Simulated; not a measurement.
Two states of VF₃

```yaml
crystal:
  lattice:
    - [3.86608, 0.00000, 0.00000]
    - [0.00000, 3.86608, 0.00000]
    - [0.00000, 0.00000, 7.73215]
  atoms:
    - { symbol: V, position: [0.00000, 0.00000, 0.00000] }
    - { symbol: V, position: [0.00000, 0.00000, 0.50000] }
    - { symbol: F, position: [0.50000, 0.00000, 0.00000] }
    - { symbol: F, position: [0.50000, 0.00000, 0.50000] }
    - { symbol: F, position: [0.00000, 0.50000, 0.00000] }
    - { symbol: F, position: [0.00000, 0.50000, 0.50000] }
    - { symbol: F, position: [0.00000, 0.00000, 0.25000] }
    - { symbol: F, position: [0.00000, 0.00000, 0.75000] }
```

The numbers come from plane-wave PAW DFT: PBE, with U_eff = 6.39 eV on V d (all-electron-ortho-atomic projectors), 420 eV, 6×6×3 Γ-centred k points, fermi-dirac occupations (width 0.1 eV). Nothing was relaxed.

State A: V1 up, V2 up (collinear spin). State B: V1 up, V2 down (collinear spin).

**Question.** Which state is lower, and how do they differ?

**Answer.** They are level within 1 meV an atom.

```json
{"state": "A", "free energy (meV/atom)": "0.5", "largest moment in a small sphere (μB)": "1.54", "net moment (μB/cell)": "4.00", "gap on mesh (eV)": "3.51", "pressure (GPa)": "7.4", "largest force (eV/Å)": "0.01"}
{"state": "B", "free energy (meV/atom)": "0.0", "largest moment in a small sphere (μB)": "1.54", "net moment (μB/cell)": "0.00", "gap on mesh (eV)": "3.61", "pressure (GPa)": "7.3", "largest force (eV/Å)": "0.00"}
```

Origin: a known structure type with other elements, at an estimated volume, so it need not be a known compound. Caveats: an odd or shifted mesh can miss the band edges, so this level's true gap may be smaller.

Time and hardware: of two timed runs behind this (inputs of 8 atoms), the shorter took 2.2 min of wall time and the longer 2.5 min, on one thread (processor not recorded). The program was a development build.
